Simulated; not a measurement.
# Cu3N: frozen-core PAW against all-electron methods

```xyz
4
Lattice="0.0000 2.7898 2.7898 2.7898 0.0000 2.7898 2.7898 2.7898 0.0000" Properties=species:S:1:pos:R:3 pbc="T T T"
N     0.0000    0.0000    0.0000
Cu    2.7898    2.7898    2.7898
Cu    1.3949    1.3949    1.3949
Cu    4.1848    4.1848    4.1848
```

Atoms are numbered in the order listed.

The cell was built from the D03 type and relaxed in the same program, and has space group Fm-3m; it needn't be a known or the stable phase.

Levels of theory: DFT, PBE, PAW with the program's default frozen-core files, scalar-relativistic; DFT, PBE, all-electron PAW with datasets made for the crystal, scalar-relativistic; DFT, PBE, all-electron LAPW, scalar-relativistic.

For PAW: a Γ-centred 11×11×11 k mesh, Fermi–Dirac smearing of 0.05 eV, cutoff 420 eV, no spin polarisation. The crystal-made all-electron datasets (AE datasets) take a cutoff of 340 eV at this cell. LAPW targets a basis error of 1 meV/atom. The runs share mesh, smearing and spin set-up. Plane-wave (PAW) pressures include the program's estimate of the Pulay term.

Stress and pressure are positive in compression.

Levels count from the Fermi level.

| quantity | PAW | AE datasets | LAPW |
| --- | --- | --- | --- |
| pressure (GPa) | 0.00 | 0.01 | 0.01 |
| highest filled level at Γ (eV) | -0.095 | -0.095 | -0.095 |
| lowest empty level at Γ (eV) | 6.405 | 6.405 | 6.405 |
| highest filled level at X (eV) | -1.317 | -1.316 | -1.316 |
| lowest empty level at X (eV) | 0.387 | 0.388 | 0.388 |

Timing: 3 timed runs behind this (inputs of 4 atoms) needed 22 to 40 s of wall time each, on one thread (processor not recorded). Launch command: `dft run input.yaml --threads 1 --pin off --max-ram 3072MiB --backend cpu --events-out ev --progress --plain --runs-dir out`. The program was a development build.
